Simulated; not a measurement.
CGeHCl as a chair-type functionalised monolayer at its r2SCAN geometry, run in a plane-wave code at 4 levels of theory. No magnetic order and no zero-point or thermal motion; the cell was built from a prototype and may be hypothetical.

The PBE+SOC input:
```yaml
crystal:
  lattice:
    - [3.3083501027, 0.0, 0.0]
    - [-1.6541750513, 2.8651152336, 0.0]
    - [0.0, 0.0, 31.384266664]
  atoms:
    - { symbol: C, position: [0.3333333333, 0.6666666667, 0.3274876823] }
    - { symbol: Ge, position: [0.6666666667, 0.3333333333, 0.308819933] }
    - { symbol: H, position: [0.3333333333, 0.6666666667, 0.3625115767] }
    - { symbol: Cl, position: [0.6666666667, 0.3333333333, 0.2413563524] }
  periodic: [true, true, false]
kpoints:
  mp_grid: { grid: [12, 12, 1] }
  band_path:
    path: [[0.0, 0.0, 0.0], [0.5, 0.0, 0.0], [0.3333333333, 0.3333333333, 0.0]]
    npoints: 1
hamiltonian:
  xc: pbe
scf:
  occupations: { method: fixed }
  n_extra_bands: 10
magnetization:
  noncollinear: true
  spin_orbit: true
output:
  forces: true
  stress: true
  eigenvalues: true
  write_density: true
  write_potential: true
  elf: true
  volumetric_format: npy
```

Main results, then, where recorded, the levels near the gap in eV from the Fermi energy (columns number the bands from 0), one row a point of the path (Γ, M, K):
```
Crystal: 4 atoms, lattice volume = 297.485 Å³
Symmetry: 6 space group operations + 6 with time reversal
Magnetic group: BNS 156.50 (UNI 1280)
```
```
Basis set: ecut = 420 eV, 5901 PW (Γ)
Bands: 36, of which v1, the nominal top of the filled ones, is band 26 counted from 1 (25 counted from 0)
k-points: 19 of 144 (time reversal used)
Free energy (F): -5641.916398 eV
Fermi energy:    -5.097076 eV
--- Forces (eV/Å), atoms counted from 1 ---
  atom   1  C       0.00000      0.00000      0.02018
  atom   2  Ge      0.00000      0.00000      0.16319
  atom   3  H       0.00000      0.00000      0.19291
  atom   4  Cl      0.00000      0.00000    -0.37629
--- 2D stress c σ (N/m, compression-positive) ---
        1.494831       0.000000       0.000000
        0.000000       1.494831       0.000000
        0.000000       0.000000       0.000000
  P = ½ c Tr σ = 1.4948 N/m
```
```tsv
band_16	band_17	band_18	band_19	band_20	band_21	band_22	band_23	band_24	band_25	band_26	band_27	band_28	band_29	band_30	band_31
-3.264	-3.264	-1.060	-1.060	-0.986	-0.986	-0.075	-0.075	0.000	0.000	2.458	2.458	3.292	3.292	4.019	4.019
-5.416	-5.416	-3.471	-3.471	-2.903	-2.903	-2.736	-2.736	-0.714	-0.714	3.325	3.325	4.265	4.265	6.479	6.479
-5.220	-5.141	-4.914	-4.881	-3.384	-3.383	-2.348	-2.283	-2.233	-2.169	4.856	4.857	5.745	5.782	7.098	7.116
```

With PBE+SOC the gap is 2.46 eV and direct, at Γ.

Task: In the first input these blocks are replaced (the band path and keys that only write files left aside):
```yaml
hamiltonian:
  xc: r2scan
scf:
  occupations: { method: fixed }
  n_extra_bands: 5
```
(magnetization left out)
What comes out?

Result:
```
Basis set: ecut = 500 eV, 7435 PW (Γ)
Bands: 18, of which v1, the nominal top of the filled ones, is band 13 counted from 1 (12 counted from 0)
k-points: 19 of 144 (time reversal used)
Free energy (F): -5654.879652 eV
Fermi energy:    -5.395184 eV
--- Forces (eV/Å), atoms counted from 1 ---
  atom   1  C       0.00000      0.00000    -0.00031
  atom   2  Ge      0.00000      0.00000      0.00030
  atom   3  H       0.00000      0.00000      0.00009
  atom   4  Cl      0.00000      0.00000    -0.00005
--- 2D stress c σ (N/m, compression-positive) ---
        0.001091       0.000000       0.000000
        0.000000       0.001091       0.000000
        0.000000       0.000000       0.000000
  P = ½ c Tr σ = 0.0011 N/m
```
```tsv
band_8	band_9	band_10	band_11	band_12	band_13	band_14	band_15
-3.334	-0.986	-0.986	0.000	0.000	3.026	3.815	4.379
-5.542	-3.544	-2.967	-2.768	-0.718	3.752	4.801	7.214
-5.273	-5.020	-3.458	-2.355	-2.244	5.426	6.300	7.825
```
The r2SCAN gap is direct at Γ: 3.03 eV. The mean stress is close to zero (0.00 N/m).

Task: In the first input these blocks are replaced (the band path and keys that only write files left aside):
```yaml
kpoints:
  mp_grid: { grid: [6, 6, 1] }
hamiltonian:
  xc: hse06
scf:
  occupations: { method: fixed }
  n_extra_bands: 5
```
(magnetization left out)
What comes out?

Result:
```
Basis set: ecut = 420 eV, 5901 PW (Γ)
Bands: 18, of which v1, the nominal top of the filled ones, is band 13 counted from 1 (12 counted from 0)
k-points: 7 of 36 (time reversal used)
Exchange kernel: α = 0.2500, screened, ω = 0.2079 Å⁻¹, Wigner–Seitz truncation, v(0) = 1045.2869 eV·Å³, q-mesh 6×6×1
hybrid outer 1: dexx = +7.936e-3 eV, tail = 3.07e-5 eV
hybrid outer 2: dexx = +2.587e-7 eV, tail = 1.25e-8 eV, Δε = 2.27e-3 eV, ΔF = 4.47e-3 eV/Å
Free energy (F): -5643.492273 eV
Fermi energy:    -5.901875 eV
--- Forces (eV/Å), atoms counted from 1 ---
  atom   1  C       0.00000      0.00000      0.00689
  atom   2  Ge      0.00000      0.00000      0.02277
  atom   3  H       0.00000      0.00000    -0.03339
  atom   4  Cl      0.00000      0.00000      0.00377
--- 2D stress c σ (N/m, compression-positive) ---
       -0.102821       0.000000       0.000000
        0.000000      -0.102821       0.000000
        0.000000       0.000000       0.000000
  P = ½ c Tr σ = -0.1028 N/m
```
```tsv
band_8	band_9	band_10	band_11	band_12	band_13	band_14	band_15
-3.343	-0.969	-0.969	0.000	0.000	3.520	4.367	4.826
-5.746	-3.593	-3.123	-2.786	-0.797	4.522	5.545	7.660
-5.423	-5.197	-3.449	-2.524	-2.409	6.276	6.985	8.409
```
HSE06 gives a direct gap of 3.52 eV at Γ. The mean stress, -0.1 N/m, is small, and the program warns that its thresholds are loose for a hybrid's stress.

PBE0. Against the first input these blocks differ (the band path and keys that only write files left aside):
```yaml
kpoints:
  mp_grid: { grid: [6, 6, 1] }
hamiltonian:
  xc: pbe0
scf:
  occupations: { method: fixed }
  n_extra_bands: 5
```
(magnetization left out)

```
Basis set: ecut = 420 eV, 5901 PW (Γ)
Bands: 18, of which v1, the nominal top of the filled ones, is band 13 counted from 1 (12 counted from 0)
k-points: 7 of 36 (time reversal used)
Exchange kernel: α = 0.2500, full range, Wigner–Seitz truncation, v(0) = 16222.9669 eV·Å³, q-mesh 6×6×1
hybrid outer 1: dexx = +1.045e-2 eV, tail = 3.92e-5 eV
hybrid outer 2: dexx = +5.084e-7 eV, tail = 2.01e-8 eV, Δε = 2.69e-3 eV, ΔF = 6.23e-3 eV/Å
Free energy (F): -5643.772418 eV
Fermi energy:    -6.280476 eV
--- Forces (eV/Å), atoms counted from 1 ---
  atom   1  C       0.00000      0.00000      0.00267
  atom   2  Ge      0.00000      0.00000      0.01915
  atom   3  H       0.00000      0.00000    -0.03613
  atom   4  Cl      0.00000      0.00000      0.01432
--- 2D stress c σ (N/m, compression-positive) ---
       -0.200074       0.000000       0.000000
        0.000000      -0.200074       0.000000
        0.000000       0.000000       0.000000
  P = ½ c Tr σ = -0.2001 N/m
```
```tsv
band_8	band_9	band_10	band_11	band_12	band_13	band_14	band_15
-3.361	-0.970	-0.970	0.000	0.000	4.180	4.938	5.349
-5.783	-3.617	-3.152	-2.795	-0.810	5.258	6.289	8.367
-5.467	-5.230	-3.466	-2.557	-2.440	7.029	7.730	9.150
```

PBE0 gives a direct gap of 4.18 eV at Γ. The mean stress, -0.2 N/m, is small, and the program warns that its thresholds are loose for a hybrid's stress.

Small level splittings and stresses of the hybrids carry the error of their coarser meshes.

Totals of different functionals, or with and without spin-orbit coupling, can't be compared.

Only the levels marked +SOC include spin-orbit coupling.

For some runs the program warns that the potential is rough where the density is thin, which bears on empty states near the vacuum.

Cost: 7 timed runs behind this (inputs of 4 atoms) needed 4.3 to 87 s of wall time each (median 23 s), on 4 threads of AMD EPYC 7B13 (Zen 3). Among them: PBE band structure, 4.3 s; r2SCAN single point, 7.4 s; PBE relaxation, 23 s; r2SCAN relaxation, 31 s; HSE06 single point, 81 s; PBE0 single point, 87 s. Launch command: `dft run input.yaml --threads 4 --pin off --max-ram 5529MiB --backend cpu --events-out ev --progress --plain --runs-dir out`. Each time covers all that its run computed. The hosts were shared, so the times are rough. The program was a development build.
